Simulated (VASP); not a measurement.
Crystal: VS2.

```
V S
1.0
     3.46416    0.00000    0.00000
    -1.73208    3.00005    0.00000
     0.00000    0.00000    5.58840
V S
1 2
Cartesian
  0.0000 0.0000 0.0000
  0.0000 2.0000 1.4083
  1.7321 1.0000 4.1801
```

The cell was built by a generator and isn't the measured one.

| Quantity | Value |
| --- | --- |
| Program | VASP 6.6.1 |
| Task | relaxation of cell and atoms |
| Functional | PBE |
| Potentials or basis | VASP PAW PBE potentials, release 64 (V_sv, S) |
| Cutoff | 600 eV |
| k mesh | 7 × 7 × 4 |
| Occupations | fermi-dirac, width 0.05 eV |
| Spin | collinear spin, ferromagnetic start |
| Starting moments | [2.0, 0.0, 0.0] μB |

At the start: pressure -8.2 GPa; volume 19.36 Å³/atom.

Where does the relaxation end?

Over 19 steps the energy falls by 110.0 meV/atom and the volume is 19.26 Å³/atom (-0.5 %); space group P-3m1 (No. 164, to 0.05 Å); moment 0.61 μB per cell.

The path:
| step | energy change (eV) | largest force (eV/Å) | pressure (GPa) | volume (Å³) |
| --- | --- | --- | --- | --- |
| 1 | 0.0000 | 0.7252 | -8.22 | 58.08 |
| 2 | -0.1108 | 1.3193 | 7.56 | 50.10 |
| 3 | -0.1759 | 0.3985 | 0.64 | 52.93 |
| 4 | -0.2475 | 0.1857 | 0.00 | 52.32 |
| 5 | -0.2036 | 0.8867 | 0.10 | 50.18 |
| 6 | -0.2882 | 0.2026 | -0.27 | 51.59 |
| 7 | -0.2890 | 0.2746 | -0.27 | 51.45 |
| 8 | -0.2937 | 0.0985 | 1.32 | 51.08 |
| 9 | -0.2937 | 0.0963 | 1.23 | 51.07 |
| 10 | -0.2997 | 0.1177 | 1.04 | 51.55 |
| 11 | -0.3125 | 0.1820 | 0.13 | 52.99 |
| 12 | -0.3221 | 0.2891 | -1.10 | 55.89 |
| 13 | -0.3257 | 0.1975 | -0.73 | 56.12 |
| 14 | -0.3291 | 0.0151 | 0.22 | 56.55 |
| 15 | -0.3292 | 0.0166 | 0.40 | 56.63 |
| 16 | -0.3295 | 0.0141 | 0.29 | 56.85 |
| 17 | -0.3299 | 0.0067 | 0.00 | 57.52 |
| 18 | -0.3299 | 0.0036 | -0.07 | 57.69 |
| 19 | -0.3300 | 0.0009 | -0.08 | 57.78 |

Final structure:
```
CELL_PARAMETERS angstrom
3.19498 0.00000 0.00000
-1.59749 2.76694 0.00000
0.00000 0.00000 6.53627
ATOMIC_POSITIONS crystal
V 0.00000 0.00000 0.00000
S 0.33333 0.66667 0.22410
S 0.66667 0.33333 0.77590
```

Caveat: this functional lacks dispersion, which binds the layers, so the pressure and a relaxed spacing across them are unreliable.

The PBE cell relaxation behind this (3 atoms in its input) took 17 min (wall time) on one MPI rank of Intel Xeon Platinum 8488C (Sapphire Rapids). The command was `mpirun -np 1 vasp_std > vasp.out`. The host was shared with other jobs, which can slow a run.
